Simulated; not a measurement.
# DyN (CsCl-type structure)

Level of theory: DFT, PBE, scalar-relativistic, collinear spin; plane waves to 420 eV with PAW datasets, 12×12×12 k-mesh, Gaussian smearing of 0.05 eV; PAW files: the program's generated set soft_2.

```cif
data_structure
_symmetry_space_group_name_H-M 'P 1'
_symmetry_Int_Tables_number 1
_cell_length_a 2.9903
_cell_length_b 2.9903
_cell_length_c 2.9903
_cell_angle_alpha 90.000
_cell_angle_beta 90.000
_cell_angle_gamma 90.000
_cell_volume 26.74
loop_
_atom_site_label
_atom_site_type_symbol
_atom_site_fract_x
_atom_site_fract_y
_atom_site_fract_z
_atom_site_occupancy
Dy1 Dy 0.00000 0.00000 0.00000 1
N1 N 0.50000 0.50000 0.50000 1
```

This is a trial structure; measured cells of the compound in the Crystallography Open Database are in space group Fm-3m (rock salt).

Magnetic state: ferromagnetic, site spin moments Dy 4.74; N 0.22 μB.

The electronic state has lower symmetry than the lattice and leaves a non-hydrostatic stress of up to 0.3 GPa in this cell.

Path: Γ–X–M–Γ–R–X | R–M, with Γ = (0.000, 0.000, 0.000), X = (0.000, 0.500, 0.000), M = (0.500, 0.500, 0.000), R = (0.500, 0.500, 0.500) in reciprocal vectors of the calculation's cell.

Question: Is it a metal or an insulator, and if it has a gap, where are the band edges on this path?

Answer: A metal: bands cross the Fermi level.

Bands as a text map, energy in eV from the Fermi level (dashes), each leg drawn with the same width, + spin up, o spin down, # both:
```
  4.86 |o            +  o+  +o   +     +o       o #  
  4.57 | +         +  ++         +     ++          ++
  4.29 |+   o       o   +    +          +         +  
  4.00 |             o o  o                     +  o 
  3.71 |    +       + o         o       o           o
  3.43 |             + +  +                        + 
  3.14 |              +         +       +        o  +
  2.86 |   o                                         
  2.57 |                   o   o                 +   
  2.29 |   +             o     o         o           
  2.00 |          ooo   o  +                      o  
  1.71 |  o      o     o +o   o+         +           
  1.43 |ooo       +++oo +  oooo           o       +oo
  1.14 | o+oooooo#ooooo#oo#o     oooooooooooooooooooo
  0.86 |oooooooo#oooo+ o oooooooo  oooo   #oooooooo# 
  0.57 |   ooo##oooooo#ooo ++ +oooooooooooo#oooooooo#
  0.29 |o#o  +  ooo   +  oooooooooo   oo oo    ooo  +
  0.00 |##oo#ooooo---+-+---o##ooo--ooo----ooooo----+-
 -0.29 |o#++ oooo   #ooo#ooo#ooooooo oo  ooo     oooo
 -0.57 |##o#ooooooo#o  oo###o#   oooooooooooooooo +  
 -0.86 | + o#     +       oo+ #         +#           
 -1.14 |ooooo#ooo#oooooooo  oo#         o oo       oo
 -1.43 |      ++#          #o o#          #+      o  
 -1.71 |  #    ++#+      +#    +       +  ++     +   
 -2.00 |          o#++++#o #   o+#     o         o ++
 -2.29 |            o#o#        #        #        +oo
 -2.57 |   #        +  o  +      ++             ++o  
 -2.86 |++++++++++++o   ++o  +  ++#+++++++++++++#    
        Γ      X      M      Γ      R      XR       M
```

Formal charges Dy³⁺, N³⁻ leave Dy³⁺ with an open 4f⁹ shell. The run still finds no gap: within 0.1 eV of the Fermi level the projected states are 82 % Dy 4f.

Without a U the open 4f shell is pinned at the Fermi level, an artefact: in the real crystal it splits into occupied and empty levels away from it, and its large orbital moment is missing here. Scalar-relativistic only: spin–orbit splittings of the heavy atoms' levels are missing. The run wasn't fully tested for a lower electronic state. The order of the orbitals lowers the symmetry, along an axis that is one of several equivalent ones. Site moments are of spin, integrated over atomic spheres. The moments were started parallel, and the real magnetic order may be another.

A lower state of the open shells can't be excluded, and forces and pressures are less sure for it.

The run behind this (2 atoms in its input, 3 SCF iterations) took 18 s (wall time) on 2 threads of Arm Neoverse V2, with a peak memory of 0.56 GiB. Command: `dft run input.yaml --threads 2 --pin off --max-ram 2662MiB --backend cpu --events-out ev --progress --plain --runs-dir out`. The host was shared with other jobs. The program was a development build.
